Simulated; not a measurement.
**Strain and the gap of ZnO (zincblende)**

ZnO (zincblende), relaxed with r2SCAN in a plane-wave code. It is cubic, F-43m (No. 216); conventional cell a = 4.553 Å, 11.80 Å³ an atom. Zn has 4 O at 1.97 Å; O has 4 Zn at 1.97 Å.

The axes x, y and z are those of this cell:
```
Zn O
1.0
     0.00000    2.27639    2.27639
     2.27639    0.00000    2.27639
     2.27639    2.27639    0.00000
Zn O
1 1
Direct
  0.00000 0.00000 0.00000
  0.25000 0.25000 0.25000
```

Unstrained: The PBE gap is direct at Γ: 0.698 eV. The r2SCAN gap is direct at Γ: 1.129 eV. HSE06 gives a direct gap of 2.406 eV at Γ. Meshes: PBE 10×10×10, r2SCAN 10×10×10, HSE06 6×6×6. Strains are changes of length per length, and xy shears are angles. After each strain the atoms were relaxed again with r2SCAN within the symmetry that the strain leaves, so tilts or polar shifts that break it weren't tested; points keep the names that they have in the unstrained zone. The cell comes from a prototype generator: it can be a known phase or a hypothetical one. Spin polarisation is off.

Changes of the least gap in eV (an overlap counts as a negative gap):

| strain | volume change (%) | space group | PBE | r2SCAN | HSE06 | energy rise, r2SCAN (meV/atom) |
| --- | --- | --- | --- | --- | --- | --- |
| uniaxial +4.0 % along z | +4.0 | I-4m2 | -0.089 | -0.091 | -0.121 | 10.2 |
| epitaxial +2.5 % in the xy plane, free normal strain -4.04 % | +0.8 | I-4m2 | -0.109 | -0.105 | -0.113 | 4.3 |
| xy shear, engineering strain (angle) -2.0 % | 0.0 | Imm2 | -0.020 | -0.019 | -0.022 | 1.0 |
| uniaxial +2.5 % along [111] | +2.5 | R3m | -0.056 | -0.057 | -0.078 | 5.5 |
| isotropic +0.5 % on every length | +1.5 | F-43m | -0.021 | -0.022 | -0.032 | 1.2 |

Uniaxial +4.0 % along z, other directions held. HSE06: the gap goes from 2.406 to 2.285 eV (-0.121 eV); with r2SCAN the top three valence levels at Γ, degenerate before, become 2+1 from the top over 111 meV. Stress change with r2SCAN, compression positive: xx -4.84, yy -4.84, zz -6.82 GPa.

Epitaxial +2.5 % in the xy plane, free normal strain -4.04 %. HSE06: the gap goes from 2.406 to 2.293 eV (-0.113 eV); with r2SCAN the top three valence levels at Γ, degenerate before, become 1+2 from the top over 157 meV. Stress change with r2SCAN, compression positive: xx -2.26, yy -2.26, zz 0.00 GPa.

Xy shear, engineering strain (angle) -2.0 %. HSE06: the gap goes from 2.406 to 2.384 eV (-0.022 eV); with r2SCAN the top three valence levels at Γ, degenerate before, become 1+1+1 from the top over 34 meV. Stress change with r2SCAN, compression positive: xx -0.02, yy -0.02, zz -0.03, xy +1.34 GPa.

Uniaxial +2.5 % along [111], other directions held. HSE06: the gap goes from 2.406 to 2.328 eV (-0.078 eV); with r2SCAN the top three valence levels at Γ, degenerate before, become 2+1 from the top over 53 meV. Stress change with r2SCAN, compression positive: xx -3.57, yy -3.57, zz -3.57, xy -1.18, xz -1.18, yz -1.18 GPa.

Isotropic +0.5 % on every length. HSE06: the gap goes from 2.406 to 2.374 eV (-0.032 eV). Stress change with r2SCAN, compression positive: xx -2.17, yy -2.17, zz -2.17 GPa. For HSE06, dE_g/d ln V = -2.2 eV over this step.

The meshes of the hybrids are coarse, so their gaps aren't converged to the digits shown.

The splittings at Γ are without spin-orbit coupling, which regroups them where it is of like size or larger.

Wall time of the runs with 2 atoms in the input: PBE single point (6 runs), 1.4 to 4.5 s each; r2SCAN single point (6 runs), 2.7 to 8.1 s each; HSE06 single point (6 runs), 37 to 50 s each. They ran on 2 threads (processor not recorded). The times give a sense of scale, and aren't a controlled comparison. The program was a development build.
